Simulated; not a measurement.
## Charge transition levels of Sr started on a Si site in β-Si3N4 (first site at 0.232, 0.406, 0.417 in fractions of the cell)

Supercell of 42 atoms (a = 7.625 Å, b = 7.625 Å, c = 8.731 Å, α = 90.00°, β = 90.00°, γ = 120.00°), the single k point (¼, ¼, ¼) without its symmetry partners, the program with PAW and plane waves, without spin–orbit coupling. Each charge state was relaxed with PBEsol; where several starts ran, each row takes the lowest. The valence top and gap of the host come from its small cell on a dense mesh, with the band extrema sought between the mesh points, lined up by the mean potential. Energies hold the monopole and alignment terms (assumed dielectric constant 8) and put the Fermi level at the host's valence top.

PBEsol (host gap 4.19 eV):

| charge | energy less that of q = +1 (eV) | moment (μB) | nearest atoms to the placed atom or the middle of the vacant sites (Å) |
| --- | --- | --- | --- |
| +1* | 0.000 | 1.0 | N 2.27, N 2.27, N 2.29, N 2.34 |
| 0 | -0.459 | 0 (no spin) | N 2.27, N 2.27, N 2.28, N 2.35 |
| −1 | 0.820 | 1.0 | N 2.20, N 2.22, N 2.22, N 2.23 |
| −2 | 2.329 | 0 (no spin) | N 2.19, N 2.19, N 2.20, N 2.23 |

(1) Where do the PBEsol transition levels lie? A level (q/q′) is [E(q′) − E(q)]/(q − q′).

* the charge sits partly or wholly in a band of the host, so this cell can't place a level with this state, and a match or miss with it says little.

A level within a few tenths of an eV of an edge may be shallow, or near the edge only because that functional's gap is too small. A cell of this size at one k point can't place a shallow carrier.

Semilocal functionals tend to spread a hole or an electron that a hybrid traps.

The alignment term reaches 0.40 eV here, and the levels are uncertain by a good part of that.

By PBEsol the host's top filled band at this k point lies 0.42 eV below the valence top and its lowest empty band 0.52 eV above the conduction edge. A charge in those bands shifts the levels by as much, and the point-charge term doesn't apply to it.

A level outside the gap means that one of its two charge states isn't stable for a Fermi level in the gap, in this cell.

## Answers

(1) Among the charges computed, from the valence top: (+1/0) at -0.46 eV (with a starred state), below the gap; (0/−1) at 1.28 eV; (−1/−2) at 1.51 eV.

Sr on the Si site behaves as a deep double acceptor, with both acceptor levels roughly a third of the way up the gap. This follows from valence: Sr supplies two electrons where Si supplies four, so the neutral defect lacks two electrons in states that are probably mostly N 2p in character. Filling them gives the doubly negative state, the lowest of the computed charges for Fermi levels above 1.51 eV. Levels this far above the valence top would make the centre a poor source of free holes and a compensator of donors.

The Sr–N contacts are short for so large a cation, which points to strong compression in a site made for Si. They shorten further from the neutral to the singly negative state, probably because the added electron strengthens the attraction between Sr and the surrounding N. The neutral state's zero moment is imposed, and a triplet with two unpaired holes could lie lower, which would raise (0/−1) and might even reverse the order of the two acceptor levels.

Run times: 9 of the runs behind this needed 0.3 to 96 s of wall time each (median 6.9 s), on 7 to 8 threads of Arm Neoverse V2 (where recorded), plus one NVIDIA GB300 GPU for one of the runs. Of these: PBEsol single point (5 runs), 0.3 to 6.9 s each on 7 to 8 threads, plus one NVIDIA GB300 GPU for one of the runs; PBEsol relaxation (3 runs, 42 atoms), 21 to 96 s each on 7 threads. Launch command of the longest: `dft run in.yaml --threads 7 --pin off --max-ram 13300MiB --runs-dir r --events-out ev --progress --plain`. The times give a sense of scale, and aren't a controlled comparison. Some machines were shared, and the program was a development build.
